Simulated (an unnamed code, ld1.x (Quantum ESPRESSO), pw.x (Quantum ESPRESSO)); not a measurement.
## tantalum: does the ultrasoft potential hold in the solid?

* Element: tantalum (Ta)
* Generator: ld1.x (Quantum ESPRESSO) 7.5
* Type: ultrasoft
* Functional: PBE
* Relativity: scalar-relativistic
* Frozen core: [Kr] 4d10 4f14 5s2
* Valence charge: 11
* Reference configuration: 5p6 5d4 6s1 6p0
* Partial waves: 6s (bound): rcut 2.55, rcutus 3.10 bohr; 6s channel at 0.15 Ry: rcut 2.55, rcutus 3.10 bohr; 5p (bound): rcut 2.00, rcutus 2.75 bohr; 6p (bound, empty): rcut 2.00, rcutus 2.75 bohr; 5d (bound): rcut 2.35, rcutus 2.70 bohr; 5d channel at 1.25 Ry: rcut 2.35, rcutus 2.70 bohr
* Local potential: all-electron potential smoothed inside 2.10 bohr (lloc = -2)
* Core correction: Bessel-smoothed model core inside 1.65 bohr
* Augmentation charge: PSQ, inside the norm-conserving radii

Atomic tests: cutoffs needed: 12 Ry and 21 Ry (the cutoffs (Ry, on a coarse ladder) from which the occupation-weighted sum of valence levels, in a spherical-Bessel basis at the reference potential, stays within 10 and 1 mRy of its value at 400 Ry); ghost test: no extra level below or beside the all-electron valence levels (s, p, d, f tested) (spherical-Bessel basis up to 400 Ry, 20 bohr box); configuration tests: 1 of 7 tests not solved or not reliable.

Crystal test: sc Ta in pw.x 7.5, no spin, 12³ k-points, Fermi–Dirac smearing 0.01 Ry, cutoffs 40/460 Ry. The reference is all-electron LAPW (unnamed code) with the same functional, mesh and smearing; V0 and B0 come from Birch–Murnaghan fits to the pressures at five volumes. Errors are pseudo minus all-electron; Δ is the rms difference of the E(V) curves that follow from these fits, minima aligned, over ±6 % about the mean V0. Mesh and smearing are coarse, so the numbers serve the comparison and aren't converged zero-temperature values; the lattice is a test structure that the element need not adopt.

| V (Å³/atom) | P all-electron (GPa) | P pseudo (GPa) |
| --- | --- | --- |
| 19.357 | 10.29 | 12.38 |
| 19.867 | 5.78 | 6.89 |
| 20.376 | 1.79 | 2.10 |
| 20.885 | -1.75 | -2.09 |
| 21.395 | -4.87 | -5.75 |

All-electron: a0 = 2.742 Å (V0 = 20.63 Å³/atom), B0 = 143.1 GPa.

Pseudopotential: mean pressure error (GPa): +0.46; a0 (Å): 2.742; a0 error (%): -0.00; B0 error (%): +18.7; Δ (meV/atom): 2.8. The largest radius (3.10 bohr) exceeds half the bond length (2.58 bohr), so the spheres overlap, which is one possible source of error among others. This is a poor potential for the solid. Atomic configuration tests: 1 of 7 tests not solved or not reliable.

Task: At the middle volume, how do free energy and pressure move when the wave cutoff is lowered (ecutrho held at 460 Ry)?

Result:

```tsv
cutoff (Ry)	shift of F (meV/atom)	shift of P (GPa)
18	+77.0	-1.13
24	+6.4	-0.25
32	+2.0	-0.07
```

Input at the middle volume:

```
&control
  calculation='scf', prefix='x', pseudo_dir='./', outdir='./tmp', tstress=.true., disk_io='none'
/
&system
  ibrav=0, nat=1, ntyp=1, ecutwfc=40, ecutrho=460, nbnd=13,
  occupations='smearing', smearing='fd', degauss=0.01
/
&electrons
  conv_thr=1e-09, mixing_beta=0.4, electron_maxstep=70
/
ATOMIC_SPECIES
Ta 1.0 Ta.UPF
CELL_PARAMETERS angstrom
  2.73132247 0.00000000 0.00000000
  0.00000000 2.73132247 0.00000000
  0.00000000 0.00000000 2.73132247
ATOMIC_POSITIONS crystal
Ta 0.0000 0.0000 0.0000
K_POINTS automatic
12 12 12 0 0 0
```

```bash
pw.x < Ta.scf.in > Ta.scf.out
```

Lines of the output:

```
Message from routine setup:
     using ibrav=0 with symmetry is DISCOURAGED, use correct ibrav instead
     lattice parameter (alat)  =       5.1615  a.u.
     unit-cell volume          =     137.5041 (a.u.)^3
     number of electrons       =        11.00
     number of Kohn-Sham states=           13
     kinetic-energy cutoff     =      40.0000  Ry
     charge density cutoff     =     460.0000  Ry
     scf convergence threshold =      1.0E-09
     Exchange-correlation= PBE
     number of k points=    84  Fermi-Dirac smearing, width (Ry)=  0.0100
     iteration #  1     ecut=    40.00 Ry     beta= 0.40
     total energy              =     -89.99002174 Ry
     estimated scf accuracy    <       0.06847671 Ry
     iteration #  2     ecut=    40.00 Ry     beta= 0.40
     total energy              =     -89.99452258 Ry
     estimated scf accuracy    <       0.00954200 Ry
     iteration #  3     ecut=    40.00 Ry     beta= 0.40
     total energy              =     -89.99501054 Ry
     estimated scf accuracy    <       0.00160570 Ry
     iteration #  4     ecut=    40.00 Ry     beta= 0.40
     total energy              =     -89.99511367 Ry
     estimated scf accuracy    <       0.00001717 Ry
     iteration #  5     ecut=    40.00 Ry     beta= 0.40
     total energy              =     -89.99513131 Ry
     estimated scf accuracy    <       0.00000152 Ry
     iteration #  6     ecut=    40.00 Ry     beta= 0.40
     total energy              =     -89.99513170 Ry
     estimated scf accuracy    <       0.00000012 Ry
     iteration #  7     ecut=    40.00 Ry     beta= 0.40
     total energy              =     -89.99513172 Ry
     estimated scf accuracy    <          9.0E-09 Ry
     iteration #  8     ecut=    40.00 Ry     beta= 0.40
     the Fermi energy is    14.1624 ev
!    total energy              =     -89.99513172 Ry
     estimated scf accuracy    <          5.2E-11 Ry
     smearing contrib. (-TS)   =      -0.00372703 Ry
     The total energy is F=E-TS. E is the sum of the following terms:
     one-electron contribution =     -13.50222763 Ry
     hartree contribution      =      12.93028717 Ry
     xc contribution           =     -22.90464763 Ry
     ewald contribution        =     -66.51481660 Ry
     convergence has been achieved in   8 iterations
          total   stress  (Ry/bohr**3)                   (kbar)     P=       21.05
     Message from routine punch:
     Nothing written, as per user request (disk_io='none')
```

The run at the middle volume (84 k-points, 8 iterations) took about 9.8 s on one core of a shared host (Neoverse-V2, 192 threads, 742 GiB, load 84).
